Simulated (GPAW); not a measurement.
Crystal: As.

```
CELL_PARAMETERS angstrom
4.56640 0.00000 0.00000
-2.28320 3.95462 0.00000
0.00000 0.00000 2.83374
ATOMIC_POSITIONS crystal
As 0.33333 0.66667 0.00000
As 0.66666 0.33334 0.00000
```

The cell was built by a generator and needn't be a form met in nature.

```yaml
Program: GPAW 26.7.0
Task: relaxation of cell and atoms
Functional: revPBE
Dispersion: D3(op)
Potentials_or_basis: the program's PAW data sets (release 1.2.1) made for this functional
Cutoff: 600 eV
Basis: pw
k_mesh: 6 × 6 × 8
Occupations: fermi-dirac, width 0.05 eV
Spin: no spin polarisation
```

At the start: pressure -3.1 GPa; volume 25.59 Å³/atom.

Problem. Where does the relaxation end?

Solution. Over 6 steps the energy falls by 21.5 meV/atom and the volume is 24.10 Å³/atom (-5.8 %); space group P6/mmm (No. 191, to 0.05 Å).

Step by step:
```tsv
step	energy change (eV)	largest force (eV/Å)	pressure (GPa)	volume (Å³)
1	0.0000	0.0000	-3.08	51.17
2	-0.0142	0.0000	-2.65	50.64
3	-0.0360	0.0000	0.87	47.42
4	-0.0429	0.0000	-0.15	48.32
5	-0.0429	0.0000	-0.10	48.28
6	-0.0430	0.0000	0.00	48.20
```

Final structure:
```cif
data_structure
_symmetry_space_group_name_H-M 'P 1'
_symmetry_Int_Tables_number 1
_cell_length_a 4.5122
_cell_length_b 4.5122
_cell_length_c 2.7338
_cell_angle_alpha 90.000
_cell_angle_beta 90.000
_cell_angle_gamma 120.000
_cell_volume 48.20
loop_
_atom_site_label
_atom_site_type_symbol
_atom_site_fract_x
_atom_site_fract_y
_atom_site_fract_z
_atom_site_occupancy
As1 As 0.33333 0.66667 0.00000 1
As2 As 0.66666 0.33334 0.00000 1
```

Caveat: the real-space grid changes only in steps as the cell moves; pairwise dispersion overbinds metals, which lowers pressure and volume.

Cost: the GPAW run behind this (2 atoms in its input) took 1.7 min of wall time on one thread of Arm Neoverse V2. The host was shared with other jobs, which can slow a run.
